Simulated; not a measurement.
## A bimetallic surface: Pd on Al(111), one layer, both faces

Wanted: the photoemission signature of Pd on Al(111), one layer, both faces. Spin–orbit coupling is left out of the bands throughout.

Program: an electronic-structure code. Level of theory: DFT, PBE, plane-wave PAW, default files, scalar-relativistic, in the first sound run; inputs show where later runs differ. Results are calculated unless marked as measured.

## 1. The structure

The cell holds 5 atoms: 5 Al. Cell: a = 2.857 Å, b = 2.857 Å, c = 23.330 Å, α = 90.0°, β = 90.0°, γ = 60.0°. It derives from Al. Vacuum lies along c.

## 2. The clean face

The clean face is the reference for what the added atoms change.

The input, input.yaml:

```yaml
crystal:
  lattice:
    - [2.856711396, 0.0, 0.0]
    - [1.428355698, 2.4739846402, 0.0]
    - [0.0, 0.0, 23.3299803501]
  atoms:
    - { symbol: Al, position: [0.0, 0.0, 0.699956884] }
    - { symbol: Al, position: [0.666666667, 0.666666667, 0.599978442] }
    - { symbol: Al, position: [0.333333333, 0.333333333, 0.5] }
    - { symbol: Al, position: [0.0, 0.0, 0.400021558] }
    - { symbol: Al, position: [0.666666667, 0.666666667, 0.300043116] }
kpoints:
  mp_grid: { grid: [18, 18, 1] }
scf:
  occupations: { method: fermi_dirac, width: 0.05 }
  n_extra_bands: 12
hamiltonian:
  xc: pbe
  pseudopotentials: { kind: paw }
output:
  forces: true
  write_potential: true
  volumetric_format: []
  dos:
    projected: true
    de: 0.05
    e_range: [-30, 12]
    method: { smearing: { sigma: 0.1, scheme: gaussian } }
relax:
  f_tol: 0.03
  max_steps: 50
  constraints: [{ sites: [2] }]
```

On the command line:

```console
$ dft run input.yaml --threads 4 --pin off --max-ram 14336MiB --backend cpu --events-out ev --progress --plain --runs-dir out
```

Numbers of over 12 decimals in the logs are rounded to 6 here.

Output:

```text
scf.n_extra_bands = 12 over 8 filled bands (N_el = 15.0): the run solves 20 bands
Engine: dft, aarch64-unknown-linux-gnu
Pseudopotentials: kind: paw
Pseudopotential: Al, paw, valence charge 3, recommended cutoff 420 eV (normal), Al.paw
Functional definition: PBE
  parameter kappa = 0.804
  parameter beta = 0.066725
  exchange = pbe_x(kappa = kappa, mu = beta*pi^2/3)
  correlation = pbe_c(beta = beta)
Crystal: 5 atoms, lattice volume = 164.884 Å³
Basis set: ecut = 420 eV, 3233 PW (Γ), exchange–correlation on 40×40×320 points (8 copies of the dense FFT grid, shifted against one another)
Bands: 20, of which v1, the nominal top of the filled ones, is band 8 counted from 1 (7 counted from 0)
Symmetry: 12 space group operations
Space group: P-3m1 (ITA 164), of the structure as read, at distance tolerance 5.5e-5 Å
k-points: 37 of 324
Non-local potential: Al, projectors of the file, l = 0: 2, l = 1: 2, l = 2: 1
PAW form: soft (Blöchl's): semilocal exchange-correlation on the pseudo side does not see the compensation charge
PAW one-centre angular grid: Al, 110 points (default); XC on 64 Gauss nodes
Initial density: superposition of atomic densities (neutral atoms: chi_scale 0, normalization atom), corrected by the library's trained network
Initial wavefunctions: pseudopotential atomic-orbital guess
Functional: x = pbe(κ = 0.804, μ = 0.219515), c = pbe(β = 0.066725)
SCF iter   1: F=—  HF=-2686.782543 eV  |F-HF|=—  |Δ(HF+E_count)|=         —  Δρ=1.13e-3  dr2=3.08e-2  ethr=1.77e-3  ⟨swp⟩=9.0  Hψ=5805  notcnv=0  defer=50
preconditioner: auto → LDOS  [metal: Δε(μ)=0.101 eV  Ē_g=8.796 eV  σ=0.050 eV  W_gap=0.46  n_scr=12 (ndim 8)  ℏωp=11.2 eV  f_vac=0.394  D(μ)=1.96/eV (n_scr^D=10)  β→1.0]
SCF iter   2: F=—  HF=-2686.781773 eV  |F-HF|=—  |Δ(HF+E_count)|=   7.70e-4  Δρ=3.54e-4  dr2=6.88e-4  ethr=2.06e-4  ⟨swp⟩=2.2  Hψ=1198  notcnv=0  defer=167
SCF iter   3: F=—  HF=-2686.781864 eV  |F-HF|=—  |Δ(HF+E_count)|=   9.03e-5  Δρ=9.24e-5  dr2=1.09e-4  ethr=4.59e-6  ⟨swp⟩=2.5  Hψ=936  notcnv=0  defer=167
iter 4 did not close the SCF: its close was put off for the readings that it lacked (scf_convergence_deferred on its scf_iter line)
SCF iter   4: F=-2686.781855 eV  HF=-2686.781861 eV  |F-HF|=5.93e-6  |Δ(HF+E_count)|=   3.13e-6  Δρ=1.86e-5  dr2=6.99e-6  ethr=7.24e-7  ⟨swp⟩=1.7  Hψ=710  notcnv=0  defer=167
iter 5 did not close the SCF: its close was put off for the readings that it lacked (scf_convergence_deferred on its scf_iter line)
SCF iter   5: F=-2686.781861 eV  HF=-2686.781861 eV  |F-HF|=4.93e-8  |Δ(HF+E_count)|=   3.03e-7  Δρ=3.61e-6  dr2=1.86e-8  ethr=4.66e-8  ⟨swp⟩=1.6  Hψ=638  notcnv=0  defer=167
SCF iter   6: F=-2686.781861 eV  HF=-2686.781861 eV  |F-HF|=6.73e-10  |Δ(HF+E_count)|=   5.61e-8  Δρ=9.08e-7  dr2=2.22e-9  ethr=1.24e-10  ⟨swp⟩=12.2  Hψ=5362  notcnv=0
SCF 1 converged in 6 iterations: F = -2686.781861 eV  dr2 = 2.22e-9
  greatest PAW one-centre occupation: 0.463 electrons in one spin orbital (limit 2), on the Al atom at site 4 (counted from 0), in its partial waves of l = 0
relax step   1: F+E_penalty+E_count = -2686.78186102 eV  Δ(F+E_penalty+E_count) = +0.000e0 eV  max|allowed force component| = 1.038e-1 eV/Å  Δτ_max = 0.0000 Å  (6 SCF iters, dr2 threshold 2.25e-5 eV, accepted)
Initial density: handed on by an earlier stage of this run
Initial wavefunctions: those handed on with the density
iter 1 solved again at ethr=6.50e-5 eV; its pass at ethr=3.10e-3 eV (dr2=9.75e-3 eV) is discarded
SCF iter   1: F=—  HF=-2686.786592 eV  |F-HF|=—  |Δ(HF+E_count)|=         —  Δρ=9.73e-4  dr2=9.27e-3  ethr=6.50e-5  ⟨swp⟩=2.3  Hψ=3084  notcnv=0  defer=176
preconditioner: auto → LDOS  [metal: Δε(μ)=0.077 eV  Ē_g=8.743 eV  σ=0.050 eV  W_gap=0.36  n_scr=12 (ndim 8)  ℏωp=11.2 eV  f_vac=0.391  D(μ)=2.03/eV (n_scr^D=10)  β→1.0]
SCF iter   2: F=—  HF=-2686.784945 eV  |F-HF|=—  |Δ(HF+E_count)|=   1.65e-3  Δρ=6.49e-4  dr2=2.39e-3  ethr=6.18e-5  ⟨swp⟩=2.5  Hψ=977  notcnv=0  defer=176
SCF iter   3: F=—  HF=-2686.784662 eV  |F-HF|=—  |Δ(HF+E_count)|=   2.83e-4  Δρ=1.05e-4  dr2=5.38e-5  ethr=1.59e-5  ⟨swp⟩=2.4  Hψ=829  notcnv=0  defer=176
SCF iter   4: F=—  HF=-2686.784674 eV  |F-HF|=—  |Δ(HF+E_count)|=   1.25e-5  Δρ=1.44e-5  dr2=5.95e-7  ethr=3.59e-7  ⟨swp⟩=2.3  Hψ=929  notcnv=0  defer=176
SCF iter   5: F=-2686.784675 eV  HF=-2686.784675 eV  |F-HF|=5.55e-9  |Δ(HF+E_count)|=   3.65e-7  Δρ=2.23e-6  dr2=1.22e-8  ethr=6.67e-10  ⟨swp⟩=15.2  Hψ=5156  notcnv=0
SCF 2 converged in 5 iterations: F = -2686.784675 eV  dr2 = 1.22e-8
relax step   2: F+E_penalty+E_count = -2686.78467468 eV  Δ(F+E_penalty+E_count) = -2.814e-3 eV  max|allowed force component| = 3.552e-2 eV/Å  Δτ_max = 0.0368 Å  (5 SCF iters, accepted)
SCF iter   1: F=—  HF=-2686.785099 eV  |F-HF|=—  |Δ(HF+E_count)|=         —  Δρ=2.43e-4  dr2=6.15e-4  ethr=3.50e-5  ⟨swp⟩=2.2  Hψ=1850  notcnv=0  defer=182
preconditioner: auto → LDOS  [metal: Δε(μ)=0.091 eV  Ē_g=8.754 eV  σ=0.050 eV  W_gap=0.42  n_scr=12 (ndim 8)  ℏωp=11.2 eV  f_vac=0.393  D(μ)=2.03/eV (n_scr^D=10)  β→1.0]
SCF iter   2: F=—  HF=-2686.784980 eV  |F-HF|=—  |Δ(HF+E_count)|=   1.19e-4  Δρ=1.64e-4  dr2=1.50e-4  ethr=4.10e-6  ⟨swp⟩=2.2  Hψ=1210  notcnv=0  defer=184
SCF iter   3: F=—  HF=-2686.784967 eV  |F-HF|=—  |Δ(HF+E_count)|=   1.35e-5  Δρ=2.50e-5  dr2=3.12e-6  ethr=9.97e-7  ⟨swp⟩=2.3  Hψ=772  notcnv=0  defer=184
SCF iter   4: F=—  HF=-2686.784994 eV  |F-HF|=—  |Δ(HF+E_count)|=   2.72e-5  Δρ=4.14e-6  dr2=6.00e-8  ethr=6.67e-10  ⟨swp⟩=12.6  Hψ=5205  notcnv=0
SCF iter   5: F=-2686.784994 eV  HF=-2686.784994 eV  |F-HF|=3.68e-9  |Δ(HF+E_count)|=   8.06e-9  Δρ=9.80e-7  dr2=5.52e-9  ethr=4.00e-10  ⟨swp⟩=7.1  Hψ=3456  notcnv=0
SCF 3 converged in 5 iterations: F = -2686.784994 eV  dr2 = 5.52e-9
relax step   3: F+E_penalty+E_count = -2686.78499378 eV  Δ(F+E_penalty+E_count) = -3.191e-4 eV  max|allowed force component| = 1.662e-3 eV/Å  Δτ_max = 0.0085 Å  (5 SCF iters, accepted)
NSCF: frozen V_eff on 37 k-points
the band table was solved once a step of the walk had ended and its energy, with any forces and stress, was formed, with the checks that follow a solve (5536 applications of the Hamiltonian). They found nothing against the state; the energy, forces and stress were not computed again (output.eigenvalues in the input reference)
WARN: The output density's exchange-correlation potential varies sharply where the density is thin. Do not read a vacuum level from v_tot or v_xc, or from such a field of the output density. On a cell that repeats whose density bears no net charge and no dipole along the vacuum's axis use v_es (v_loc + v_h of the components); under efield.dipole_correction with no amplitude use v_es + v_field, which holds any externa [...]
SCF converged after 5 iterations
Free energy (F): -2686.784994 eV
Harris-Foulkes:  -2686.784994 eV  (|F-HF|=3.68e-9)
Internal energy: -2686.767708 eV  (E = F + TS)
E sigma→0 (E₀):  -2686.776351 eV
Entropy (-TS):   -0.017286 eV (-3.457 meV/atom)
Fermi energy:    1.976207 eV
--- Per-component energies (eV) ---
  E_band       = -33.135915
  E_kinetic    = 109.890375
  E_local      = -2751.391105  (includes V_loc(G=0)·N_el)
  E_nonlocal   = 52.072753
  E_hartree    = 1358.105579
  E_xc         = -196.404515
  E_vxc        = -141.729358  (∫ρ·V_xc dr)
  E_paw        = -2336.526413  (= ΣΔE_a)
  E_vpaw       = -18.187043  (= ΣTr[D̂ρ^β])
  E_aug_tail   = -0.000011  (compensation charges beyond the density's cutoff)
  E_ewald      = 1077.485629
  E_smearing   = -0.017286  (= −TS)
  E_closure    = -0.000000  (closes the sum)
  Σ components = -2686.784994   (vs F -2686.784994, Δ=0.00e0)
--- Forces (eV/Å), atoms counted from 1 ---
  atom   1  Al     0.00000000     0.00000000     0.00166207
  atom   2  Al     0.00000000     0.00000000    -0.00155882
  atom   3  Al    -0.00000000     0.00000000     0.00000000
  atom   4  Al     0.00000000    -0.00000000     0.00155882
  atom   5  Al     0.00000000    -0.00000000    -0.00166207
  max |Σ_I F_I| component: 1.39e-17 eV/Å
--- Band table (eV; the first three rows and the last of 37) ---
  k-point 0: bands = [... 4 lower, -3.6614, -1.6090, 0.8014, 3.1397, 4.9602, 6.0615, 6.2812, 8.2580, ... 8 higher]
  k-point 1: bands = [... 4 lower, -3.5881, -1.5392, 0.8711, 3.2085, 5.0311, 6.1336, 6.3528, 8.3246, ... 8 higher]
  k-point 2: bands = [... 4 lower, -3.3688, -1.3297, 1.0795, 3.4129, 5.2411, 6.3476, 6.5645, 8.4969, ... 8 higher]
  k-point 36: bands = [... 4 lower, -0.3503, -0.3503, 0.4568, 0.4568, 0.9574, 1.7065, 2.6684, 2.6684, ... 8 higher]
--- Relaxed structure (3 steps of the walk, 3 accepted, 0 SCFs on fresh bases) ---
  F+E_penalty+E_count = -2686.78499378 eV   max|allowed force component| = 1.662e-3 eV/Å
  atoms:
    - { symbol: Al, position: [0, -1.1102230256591337e-18, 0.701173] }
    - { symbol: Al, position: [0.666667, 0.666667, 0.599752] }
    - { symbol: Al, position: [0.333333, 0.333333, 0.500000] }
    - { symbol: Al, position: [-9.053304998744321e-19, -1.110223025659132e-18, 0.400248] }
    - { symbol: Al, position: [0.666667, 0.666667, 0.298827] }
```

Run time: 6.1 s. Hardware: 4 threads of Arm Neoverse V1, shared host; peak memory 0.47 GiB; 21 s of CPU time.

Step by step:

```
step  energy less that of the first step (eV)  largest force component (eV/Å)
   1                                   0.0000                          0.1038
   2                                  -0.0028                          0.0355
   3                                  -0.0031                          0.0017
```

The run keeps the 12 symmetry operations that it works with, so distortions that break them were not tested.

The atoms that moved most (Å):

| atom | dx | dy | dz | length |
| --- | --- | --- | --- | --- |
| Al1 | 0.000 | 0.000 | 0.028 | 0.028 |
| Al5 | 0.000 | 0.000 | -0.028 | 0.028 |
| Al4 | 0.000 | 0.000 | 0.005 | 0.005 |
| Al2 | 0.000 | 0.000 | -0.005 | 0.005 |

Numbers from this step:

```
free energy                                    : -2686.7850 eV
energy at zero smearing                        : -2686.7764 eV
smearing term TS                               : 0.01729 eV
Fermi energy                                   : 1.976 eV
symmetry operations                            : 12
zero of energy                                 : Fermi level
share of occupied states in no projected shell : 0.0157 of the occupied states in the window
DOS at the Fermi level                         : 2.090 states/eV/cell
work function, upper face                      : 4.090 eV
work function, lower face                      : 4.090 eV
```

This run's widths, added to any smearing of the DOS itself: Gaussian 0.15 eV, Lorentzian 0.1 eV plus 0.08 an eV of depth. Intensity against binding energy, zero at the Fermi level; values in % of the maximum within 13 eV:

```csv
binding energy (eV),21.2 eV,40.8 eV,1486.7 eV,2150 eV,9251.7 eV
-1.0,2.38,2.34,2.41,2.41,2.40
-0.5,4.39,4.37,4.45,4.44,4.43
0.0,47.2,48.7,47.9,47.8,47.6
0.5,79.7,78.0,80.3,80.3,80.2
1.0,96.7,97.1,96.7,96.6,96.3
1.5,67.7,70.2,66.2,65.3,63.6
2.0,59.4,63.3,58.7,57.9,56.5
2.5,57.7,64.2,57.2,56.0,54.0
3.0,68.0,70.4,67.8,66.9,65.5
3.5,70.7,71.5,70.0,69.4,68.4
4.0,62.9,59.5,63.9,64.0,64.0
4.5,65.7,61.8,66.3,66.5,66.7
5.0,63.2,57.2,64.5,64.9,65.6
5.5,65.0,58.7,65.9,66.4,67.0
6.0,52.6,47.4,53.2,53.4,53.6
6.5,52.0,46.4,52.5,52.7,52.9
7.0,50.1,44.0,50.6,50.9,51.1
7.5,45.4,39.1,46.3,46.6,47.0
8.0,39.5,33.2,41.0,41.4,42.1
8.5,36.5,29.8,38.3,38.8,39.6
9.0,32.1,24.9,34.3,35.0,36.1
9.5,26.7,19.4,29.5,30.3,31.6
10.0,22.0,14.9,25.1,26.0,27.5
10.5,15.2,9.55,18.0,18.8,20.2
11.0,8.65,5.42,10.3,10.8,11.6
11.5,-,3.03,5.20,5.40,5.76
12.0,-,2.00,3.18,3.28,3.46
12.5,-,1.47,2.22,2.28,2.39
```

The planar mean, electrostatic potential oscillates, so the rows of the table below give means over windows of 2.33 Å about each position, cut where the curve ends. Its maxima inside the range that stand out by 2 % of the span (Å: eV): 8.2: -0.320, 10.5: -0.504, 12.8: -0.504, 15.2: -0.320. Its minima: 7.0: -7.28, 9.3: -7.41, 11.7: -7.38, 14.0: -7.41, 16.3: -7.28.

From the Fermi level. Planar mean, electrostatic potential against z; means over each step:

z (Å), planar mean, electrostatic potential (eV) and a bar from the least value:
```
     1.17       4.09 ##############################
     3.50       4.06 ##############################
     5.83      -0.63 ##############
     8.16      -4.47 #
    10.48      -4.63 
    12.82      -4.63 
    15.14      -4.47 #
    17.48      -0.78 #############
    19.80       4.06 ##############################
    22.13       4.09 ##############################
```

The spectra weight each projected shell by its atomic cross section (Dirac–Hartree–Slater) and angular factor, for linear light with the analyser at 0° from the polarisation. Broadening, on top of any smearing of the DOS itself: a Gaussian of 0.15 eV and a Lorentzian of 0.1 eV plus 0.08 times the binding energy (full widths), Fermi edge at 77 K. Each atom is damped by exp[−depth/(λ cos θ)], θ = 75° from the normal, λ from the universal curve. Curves are cut 10 eV under the photon energy, above any shell that the free atom's threshold puts out of reach, or at the lower edge of the window: 11.2 eV at 21.2 eV, 12.6 eV at 40.8 eV, 12.6 eV at 1486.7 eV, 12.6 eV at 2150 eV and 12.6 eV at 9251.7 eV. Dipole terms alone, which is rough above 3 keV; no background, satellites or final-state effects.

How the area divides among the shells (%):

```csv
shell,21.2 eV,40.8 eV,1486.7 eV,2150 eV,9251.7 eV
Al 3s,81.7,54.2,87.1,91.2,98.3
Al 3p,18.3,45.8,12.9,8.8,1.7
```

At the Fermi level the DOS is 2.09 states/eV a cell, and on the broadened curves Al 3p holds 69 % of the total there.

[end of part 1 of 4]

[Logs are printed without paths, hosts, clocks, repeated set-up lines and the standing remarks that a program may print on its own settings, such as how far it seeks lower states.]

[Hosts, paths, dates, database ids (printed as entryN), source tags and the programs' standing remarks are cut or masked in the printed files.]

[Maps of the electrostatic potential energy from the program leave out the sawtooth potential of an applied field or a dipole correction, so their vacuum need not be flat; work functions include it.]
